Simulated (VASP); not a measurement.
# A VASP 6.6.1 single-point calculation on Na$_{2}$S

INCAR

```
GGA = PE
IBRION = -1
SIGMA = 0.02
NBANDS = 17
NELM = 73
ISMEAR = -1
LASPH = .TRUE.
NSW = 0
ENCUT = 520
LCHARG = .FALSE.
LWAVE = .FALSE.
PREC = Low
LREAL = .TRUE.
EDIFF = 1E-7
ISIF = 2
```

KPOINTS

```
KPOINTS created by Atomic Simulation Environment
0
Gamma
8 8 8
0 0 0
```

POSCAR

```
S  Na
 1.0000000000000000
     0.0000000000000000    3.3368182621000000    3.3368182621000000
     3.3368182621000000    0.0000000000000000    3.3368182621000000
     3.3368182621000000    3.3368182621000000    0.0000000000000000
 S   Na
   1   2
Cartesian
  0.0000000000000000  0.0000000000000000  0.0000000000000000
  1.6684091310500004  1.6684091310500004  1.6684091310500004
  5.0052273931500011  5.0052273931500011  5.0052273931500011
```

The recommended PBE PAW datasets give the neutral cell 20 valence electrons.

Command

```
mpirun -np 1 vasp_std
```

OSZICAR

```
N       E                     dE             d eps       ncg     rms          rms(c)
DAV:   1     0.145678650392E+03    0.14568E+03   -0.10158E+04   986   0.118E+03
DAV:   2     0.439092042034E+00   -0.14524E+03   -0.14003E+03  1075   0.319E+02
DAV:   3    -0.106200446946E+02   -0.11059E+02   -0.10995E+02  1183   0.880E+01
DAV:   4    -0.108181149087E+02   -0.19807E+00   -0.19780E+00  1222   0.128E+01
DAV:   5    -0.108223373325E+02   -0.42224E-02   -0.42219E-02  1264   0.183E+00    0.363E+00
DAV:   6    -0.999405608173E+01    0.82828E+00   -0.16981E+00  1331   0.544E+00    0.279E+00
DAV:   7    -0.994480309808E+01    0.49253E-01   -0.22732E-01  1155   0.193E+00    0.186E+00
DAV:   8    -0.995484133492E+01   -0.10038E-01   -0.21471E-02  1054   0.110E+00    0.659E-01
DAV:   9    -0.995518527394E+01   -0.34394E-03   -0.81445E-04  1301   0.152E-01    0.806E-01
DAV:  10    -0.995644965658E+01   -0.12644E-02   -0.47385E-03  1027   0.376E-01    0.427E-01
DAV:  11    -0.995628271099E+01    0.16695E-03   -0.76729E-04  1146   0.114E-01    0.104E-01
DAV:  12    -0.995628659503E+01   -0.38840E-05   -0.49504E-05  1081   0.367E-02    0.204E-02
DAV:  13    -0.995628969385E+01   -0.30988E-05   -0.12611E-05  1140   0.170E-02    0.539E-03
DAV:  14    -0.995629040667E+01   -0.71282E-06   -0.11782E-06  1101   0.881E-03    0.121E-02
DAV:  15    -0.995629022233E+01    0.18434E-06   -0.12266E-07  1161   0.151E-03    0.596E-03
DAV:  16    -0.995629017826E+01    0.44078E-07   -0.98471E-08   879   0.163E-03
   1 F= -.99562902E+01 E0= -.99562902E+01  d E =-.258444E-11
```

Standard output (part)

```
POSCAR found type information on POSCAR S Na
 POSCAR found :  2 types and       3 ions
|     You have a (more or less) 'small supercell' and for smaller cells       |
|     it is recommended to use the reciprocal-space projection scheme!        |
|     The real-space optimization is not efficient for small cells and it     |
|     is also less accurate ...                                               |
|     Therefore, set LREAL=.FALSE. in the INCAR file.                         |
|     The real-space projection scheme for the treatment of the non-local     |
|     real-space optimization of all non-local projectors! BE WARNED that     |
|     a calculation using the real-space projection scheme together with      |
|     non-local projectors which were not real-space optimized (according     |
|     to the plane-wave cutoff used in this calculation) might give more      |
|     or less inaccurate results. I hope you know what you are doing.         |
 LDA part: xc-table for (Slater+PW92), standard interpolation
 POSCAR, INCAR and KPOINTS ok, starting setup
 WAVECAR not read
 entering main loop
 the old and the new charge density differ
    0.363E+00
```

From OUTCAR

```
k-points           NKPTS =     29   k-points in BZ     NKDIM =     29   number of bands    NBANDS=     17

   NELECT =      20.0000    total number of electrons

   dimension x,y,z NGX =    28 NGY =   28 NGZ =   28
   dimension x,y,z NGXF=    28 NGYF=   28 NGZF=   28

  energy-cutoff  :      520.00
  volume of cell :       74.31
      direct lattice vectors                 reciprocal lattice vectors
     0.000000000  3.336818262  3.336818262    -0.149843342  0.149843342  0.149843342
     3.336818262  0.000000000  3.336818262     0.149843342 -0.149843342  0.149843342
     3.336818262  3.336818262  0.000000000     0.149843342  0.149843342 -0.149843342

 k-points in reciprocal lattice and weights: KPOINTS created by Atomic Simulation Env
   0.00000000  0.00000000  0.00000000       0.002
   0.12500000  0.00000000  0.00000000       0.016
   0.25000000  0.00000000  0.00000000       0.016
   0.37500000  0.00000000  0.00000000       0.016
   0.50000000  0.00000000  0.00000000       0.008
   0.12500000  0.12500000  0.00000000       0.012
   0.25000000  0.12500000  0.00000000       0.047
   0.37500000  0.12500000  0.00000000       0.047
   ...

 E-fermi :   0.4086

 k-point     1 :       0.0000    0.0000    0.0000
  band No.  band energies     occupation
      1     -22.4345      2.00000
      2     -22.4333      2.00000
      3     -22.4333      2.00000
      4     -22.3904      2.00000
      5     -22.3892      2.00000
      6     -22.3892      2.00000
      7     -10.1208      2.00000
      8      -0.0561      2.00000
      9      -0.0561      2.00000
     10      -0.0560      2.00000
     11       2.2370      0.00000
     12       7.4789      0.00000
     13       7.4789      0.00000
     14       7.4801      0.00000
     15       9.1562      0.00000
     16       9.1562      0.00000
     17      10.8313      0.00000

 k-point     2 :       0.1250    0.0000    0.0000
  band No.  band energies     occupation
      1     -22.4330      2.00000
      2     -22.4321      2.00000
      3     -22.4317      2.00000
      4     -22.3923      2.00000
      5     -22.3915      2.00000
      6     -22.3910      2.00000
      7     -10.0914      2.00000
      8      -0.4098      2.00000
      9      -0.0759      2.00000
     10      -0.0758      2.00000
     11       2.6973      0.00000
     12       7.2344      0.00000
     13       7.5709      0.00000
     14       7.5723      0.00000
     15       8.7668      0.00000
     16       8.7672      0.00000
     17      10.3999      0.00000

 k-point     3 :       0.2500    0.0000    0.0000
  band No.  band energies     occupation
      1     -22.4291      2.00000
      2     -22.4281      2.00000
      3     -22.4272      2.00000
      4     -22.3984      2.00000
      5     -22.3970      2.00000
      6     -22.3960      2.00000
      7     -10.0190      2.00000
      8      -1.0019      2.00000
      9      -0.1221      2.00000
     10      -0.1221      2.00000
     11       3.5464      0.00000
     12       6.7454      0.00000
     13       7.4298      0.00000
     14       7.4318      0.00000
     15       8.8858      0.00000
     16       8.8860      0.00000
     17       9.9325      0.00000

 ...

  Total       -0.8893806     -0.8893806     -0.8893806     -0.0000000      0.0000000     -0.0000000
  in kB      -19.1765553    -19.1765553    -19.1765553     -0.0000000      0.0000000     -0.0000000
  external PRESSURE =     -19.1765553 kB  Pullay stress =       0.0000000 kB

 POSITION                                       TOTAL-FORCE (eV/Angst)
 -----------------------------------------------------------------------------------
      0.00000      0.00000      0.00000         0.000000      0.000000      0.000000
      1.66841      1.66841      1.66841         0.000000      0.000000      0.000000
      5.00523      5.00523      5.00523        -0.000000     -0.000000     -0.000000
 -----------------------------------------------------------------------------------
    total drift:                                0.000000      0.000000      0.000000

  FREE ENERGIE OF THE ION-ELECTRON SYSTEM (eV)
  ---------------------------------------------------
  free  energy   TOTEN  =        -9.9562901783 eV

  energy  without entropy=       -9.9562901783  energy(sigma->0) =       -9.95629018
```

It converged. Results: gap between bands v and c on the k mesh 2.29 eV; least direct gap on the k mesh 2.29 eV; pressure -1.9 GPa. Band v is the last that the valence electrons fill when counted band by band, and c is the next.

These settings aren't sound, so the numbers aren't properties of the crystal.

On sound settings PBE gives a gap of 2.29 eV on its mesh and a pressure of -1.2 GPa for the intended cell.

The run took about 20 s on one core of a shared host (Intel Xeon Platinum 8488C) and held 0.13 GiB at most.
